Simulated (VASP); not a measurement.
Na3BiAu:

```
Na Bi Au
1.0
     4.77522    0.00000    0.00000
     0.00000    4.77522    0.00000
     0.00000    0.00000    4.77522
Na Bi Au
3 1 1
Direct
  0.50000 0.50000 0.00000
  0.00000 0.50000 0.50000
  0.50000 0.00000 0.50000
  0.00000 0.00000 0.00000
  0.50000 0.50000 0.50000
```

The cell was built by a generator and needn't be a form met in nature.

The cell isn't the ideal one: species swapped into the Tm3InN type (Pm-3m, No. 221).

```yaml
Program: VASP 6.6.1
Task: relaxation of cell and atoms
Functional: PBE
Potentials_or_basis: VASP PAW PBE potentials, release 64 (Na_pv, Bi_d, Au)
Cutoff: 600 eV
k_mesh: 4 × 4 × 4
Occupations: gaussian, width 0.1 eV
Spin: no spin polarisation
```

At the start: pressure 18.0 GPa; volume 21.78 Å³/atom.

**Question.** How do energy, volume and symmetry change on relaxing?

**Answer.** Over 5 steps the energy falls by 431.4 meV/atom and the volume is 33.04 Å³/atom (+51.7 %); space group Pm-3m (No. 221, to 0.05 Å).

Step by step:
```csv
step,energy change (eV),largest force (eV/Å),pressure (GPa),volume (Å³)
1,0.0000,0.0000,17.96,108.89
2,-2.0945,0.0000,1.68,152.06
3,-2.1466,0.0000,0.63,159.40
4,-2.1275,0.0000,-0.93,174.81
5,-2.1570,0.0000,-0.02,165.19
```

Final structure:
```
Na Bi Au
1.0
     5.48690    0.00000    0.00000
     0.00000    5.48690    0.00000
     0.00000    0.00000    5.48690
Na Bi Au
3 1 1
Direct
  0.50000 0.50000 0.00000
  0.00000 0.50000 0.50000
  0.50000 0.00000 0.50000
  0.00000 0.00000 0.00000
  0.50000 0.50000 0.50000
```

Caveat: the volume moved by over 15 % at a fixed basis, so the end points are rough.

Time and hardware: the PBE cell relaxation behind this (5 atoms in its input) needed 1.8 min of wall time on one MPI rank of AMD EPYC 7R13 (Zen 3). The command was `mpirun -np 1 vasp_std > vasp.out`. The host was shared, so the time is rough.
